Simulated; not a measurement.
A crystal relaxed with r2SCAN has space group P-4m2 (No. 115) and a = 2.768 Å, c = 7.878 Å.

| atom | site | x | y | z |
| --- | --- | --- | --- | --- |
| N | 2e | 0.0000 | 0.0000 | 0.2197 |
| Xx | 2g | 0.0000 | 0.5000 | 0.1102 |
| N | 1b | 0.5000 | 0.5000 | 0.0000 |
| Xx | 2g | 0.0000 | 0.5000 | 0.6716 |
| As | 1c | 0.5000 | 0.5000 | 0.5000 |

r2SCAN gives an indirect gap of 0.47 eV, from X to Γ; the least direct gap is 0.89 eV at Γ. With HSE06 the valence top lies at X and the conduction bottom at Γ, 1.02 eV higher; the smallest vertical gap, at Γ, is 1.45 eV. Meshes: r2SCAN 10×10×4, HSE06 6×6×2. r2SCAN's ε∞ is 7.1 along x and y, 5.9 along z.

Q: Which element is Xx?
A. Ga
B. B
C. Tl
D. Al

A: B. Xx is B: an ordered 8-atom cell of B4AsN3 on the zincblende lattice (P-4m2). N has 4 B at 1.63 Å; B has 4 N at 1.63 Å; B has 2 N at 1.63 Å and 2 As at 1.93 Å; As has 4 B at 1.93 Å and 4 As at 2.77 Å.

Simulation only: spin-unpolarised, and no claim that this is the phase found in nature.

The runs are scalar-relativistic, without spin-orbit coupling.

The meshes of the hybrids are coarse, so their gaps aren't converged to the digits shown.

Run times: 7 timed runs behind this (inputs of 8 atoms) needed 5.7 s to 3.5 min of wall time each (median 22 s), on 4 threads of Arm Neoverse V1. Among them: r2SCAN single point, 8.4 s; r2SCAN relaxation, 21 s; HSE06 single point, 40 s. Each time covers all that its run computed. The hosts were shared, so the times are rough. The program was a development build.
